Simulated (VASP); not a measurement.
Al6Fe: single point with PBE

Al6Fe:

```
Al Fe
1.0
     0.00000    3.87239    3.87239
     3.87239    0.00000    3.87239
     3.87239    3.87239    0.00000
Al Fe
6 1
Direct
  0.50000 0.50000 0.00000
  0.50000 0.00000 0.50000
  0.00000 0.00000 0.50000
  0.00000 0.50000 0.00000
  0.00000 0.50000 0.50000
  0.50000 0.00000 0.00000
  0.00000 0.00000 0.00000
```

The cell was built by a generator and needn't be a form met in nature.

The cell isn't the ideal one: species swapped into the Zn6Mo type (Fm-3m, No. 225).

```
Program                : VASP 6.6.1
Task                   : single point
Functional             : PBE
Potentials or basis    : VASP PAW PBE potentials, release 64 (Al, Fe)
Cutoff                 : 520 eV
k mesh                 : 8 × 8 × 8
Occupations            : gaussian, width 0.1 eV
Spin                   : collinear spin, typed start
Starting moments       : [0.0, 0.0, 0.0, 0.0, 0.0, 0.0, 2.27] μB
Dipole correction      : no
Further INCAR settings : ALGO = Normal; EDIFF = 1e-07; NBANDS = 26
```

```json
{
 "Pressure": "0.0 GPa",
 "Band gap on the k mesh": "none (metal or under the smearing width)",
 "Net moment": "2.57 μB per cell",
 "Site moments": "Al +0.02; Fe +2.13 μB",
 "Valence electrons inside the program's atomic spheres": "Al 0.80; Fe 7.08"
}
```

Levels at points of the mesh, in eV from the Fermi level:
Spin up:
| k point | band 10 | band 11 | band 12 | band 13 | band 14 | band 15 | band 16 | band 17 | band 18 | band 19 |
| --- | --- | --- | --- | --- | --- | --- | --- | --- | --- | --- |
| (0.00, 0.00, 0.00) | -3.04 | -1.74 | -1.74 | -1.74 | -1.20 | -1.20 | -1.20 | -0.66 | 1.00 | 1.00 |
| (0.50, 0.00, 0.00) | -2.90 | -1.89 | -1.44 | -1.44 | 0.48 | 0.48 | 1.37 | 1.44 | 1.85 | 1.85 |
| (0.50, 0.50, 0.00) | -1.99 | -1.76 | 0.44 | 0.44 | 1.19 | 1.19 | 1.31 | 1.49 | 2.38 | 2.83 |
Spin down:
| k point | band 9 | band 10 | band 11 | band 12 | band 13 | band 14 |
| --- | --- | --- | --- | --- | --- | --- |
| (0.00, 0.00, 0.00) | -1.96 | -1.96 | -1.56 | -1.56 | -1.56 | -0.29 |
| (0.50, 0.00, 0.00) | -1.65 | -1.65 | -0.25 | 0.25 | 0.25 | 0.63 |
| (0.50, 0.50, 0.00) | -1.28 | -0.24 | 0.06 | 1.00 | 1.00 | 1.35 |

It took 3.7 min on 1 thread of Intel(R) Xeon(R) Platinum 8375C CPU @ 2.90GHz (Ice Lake), on a shared host, peak memory 0.38 GiB.
